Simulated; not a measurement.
Si7Ge under compression: one row to predict

The structure comes from a proposed guess, relaxed at this level; another structure or a mixture of phases may lie lower.

All numbers below come from DFT PBE, scalar-relativistic, plane waves, PAW. Plane waves to 420 eV, an 8×8×8 mesh through Γ for the 8-atom cell and 0.02 eV Gaussian smearing; no spin polarisation.

```cif
data_structure
_symmetry_space_group_name_H-M 'P-43m'
_symmetry_Int_Tables_number 215
_cell_length_a 5.5009
_cell_length_b 5.5009
_cell_length_c 5.5009
_cell_angle_alpha 90.000
_cell_angle_beta 90.000
_cell_angle_gamma 90.000
_cell_volume 166.46
loop_
_atom_site_label
_atom_site_type_symbol
_atom_site_symmetry_multiplicity
_atom_site_Wyckoff_symbol
_atom_site_fract_x
_atom_site_fract_y
_atom_site_fract_z
_atom_site_occupancy
Si1 Si 3 c 0.00000 0.50000 0.50000 1
Si2 Si 4 e 0.74706 0.74706 0.25294 1
Ge1 Ge 1 a 0.00000 0.00000 0.00000 1
```

The cell was set to several volumes, with shape and atoms relaxed at each where symmetry leaves them free. Pressure is positive in compression, and energies count from the lowest row.

| row | V (Å³/atom) | P (GPa) | ΔE (meV/atom) | gap on mesh (eV) |
| --- | --- | --- | --- | --- |
| 1 | 18.310 | 14.32 | 99.8 | 0.14 |
| 2 | 18.934 | ? | ? | ? |
| 3 | 19.559 | 6.03 | 22.2 | 0.29 |
| 4 | 20.183 | 2.77 | 5.3 | 0.36 |
| 5 | 20.807 | 0.00 | 0.0 | 0.42 |
| 6 | 21.431 | -2.36 | 4.7 | 0.47 |
| 7 | 22.056 | -4.36 | 17.9 | 0.52 |
| 8 | 22.888 | -6.55 | 46.4 | 0.58 |

Task: Find B = −V·ΔP/ΔV from rows 4 and 6 and from rows 1 and 3, and from the two its slope B′ and its value B0 at zero pressure.

Result: Rows 4 and 6 give −(20.183 + 21.431)/2 × (-2.36 − (2.77))/(21.431 − 20.183) = 85.5 GPa at a mean pressure of 0.21 GPa. Rows 1 and 3 give −(18.310 + 19.559)/2 × (6.03 − (14.32))/(19.559 − 18.310) = 125.7 GPa at a mean pressure of 10.18 GPa. So B′ = (125.7 − 85.5)/(10.18 − (0.21)) = 4.03 and B0 = 85.5 − 4.03 × (0.21) = 84.7 GPa. A third-order Birch–Murnaghan fit to all the energies gives B0 = 84.9 GPa and B′ = 4.3.

Task: Estimate the pressure and energy of row 2.

Result: From row 5, V0 = 20.807 × (1 + (0.00)/84.7) = 20.807 Å³/atom. Murnaghan's form P = (B0/B′)·[(V0/V)^B′ − 1] gives (84.7/4.03) × [(20.807/18.934)^4.03 − 1] = 9.72 GPa; the computed pressure is 9.84 GPa, so the estimate is off by -0.12 GPa. The work of compression from row 3, with the mean of the two pressures, gives ΔE = 22.2 + (9.72 + 6.03)/2 × (19.559 − 18.934)/160.2 × 1000 = 52.9 meV/atom (1 eV/Å³ = 160.2 GPa); the computed value is 52.9 meV/atom.

Task: Fit the gap against pressure through the other rows and estimate it at the computed pressure of row 2.

Result: Over the 7 rows the mean pressure is 1.4071 GPa and the mean gap is 0.397 eV. The sums of products of deviations are S_xx = 302.7 and S_xy = -6.337, so the slope is -6.337/302.7 = -0.02093 (r = -1.00, rms misfit 0.01 eV). At 9.84 GPa the line gives 0.397 + (-0.02093) × (9.84 − 1.4071) = 0.22 eV. The computed value is 0.22 eV, so the line is off by 0.00 eV, no more than the largest miss among the fitted rows (0.02 eV).

Kohn–Sham gaps at this level usually fall short of measured ones. All volumes keep the k mesh of the relaxed cell. A later test with randomly moved atoms came back to the same energy, though modes that don't fit the test's cell weren't probed.

The gap narrows at every step of compression, which is unusual for a direct-gap semiconductor but normal for silicon-like bonding. The conduction minimum probably derives from the silicon valleys near X, which sink relative to the bonding p-like valence top as bonds shorten, whereas the antibonding s-like state at Γ rises. The straight line hides a slight curvature: the gap responds more weakly per GPa in compression than in tension, largely because the stiffening lattice gives up less volume for each added GPa.

That stiffening, with B′ near 4, is typical of a covalent tetrahedral network in which repulsion grows quickly at short bond lengths. The bulk modulus of 84.7 GPa is nevertheless below what measured values for silicon and germanium would suggest for so silicon-rich a crystal, in line with PBE's tendency to make such bonds too long and too soft.

The smooth curve to 14.32 GPa doesn't show that the tetrahedral phase survives there, since both elements transform to metallic β-tin structures at pressures of this order.

Wall times with 8 atoms in the input, where recorded: PBE relaxation (7 runs), 50 to 56 s each; PBE cell relaxation (2 runs), 23 s to 2.4 min each. They ran on one thread of Intel Xeon at 2.5 GHz (Skylake/Cascade Lake). Launch command: `dft run input.yaml --threads 1 --pin off --max-ram 2560MiB --backend cpu --events-out ev --progress --plain --runs-dir out`. Each time covers all that its run computed. The hosts were shared with other jobs. The program was a development build.
